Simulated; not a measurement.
# Structure relaxation of Y3I

All numbers below come from DFT PBE, scalar-relativistic, plane waves, PAW. Cutoff 420 eV, Γ-centred k mesh, Gaussian smearing, no spin polarisation in the final step.

A relaxed cell is given with its space group left out.

```
Y I
1.0
     5.73443    0.00000    0.00000
     0.00000    5.73443    0.00000
     0.00000    0.00000    5.73443
Y I
3 1
Direct
  0.50000 0.00000 0.00000
  0.00000 0.50000 0.00000
  0.00000 0.00000 0.50000
  0.00000 0.00000 0.00000
```

The zero of energy is the elements' standard structures at the same level; no fitted shifts are applied.

(1) What space group does it have?

(2) How far does it lie from the elements in energy?

(3) Is it a metal?

## Answers

(1) Pm-3m (No. 221). Conventional cell: a = 5.734 Å. Y is coordinated by 2 I at 2.87 Å; I is coordinated by 6 Y at 2.87 Å.

(2) 0.78 eV/atom.

(3) Yes, bands cross the Fermi level on the 8×8×8 mesh.

The final run used a 8×8×8 mesh on its 4-atom cell and 0.10 eV smearing. The k mesh leaves about 4 meV/atom of noise in metals. Spin–orbit coupling is left out. The cell came from a trial start, so Y3I may not exist in this structure.

Cost: 3 runs of about 0.34 core-minutes in all, on AMD EPYC 9R45 (Zen 5) (shared hosts).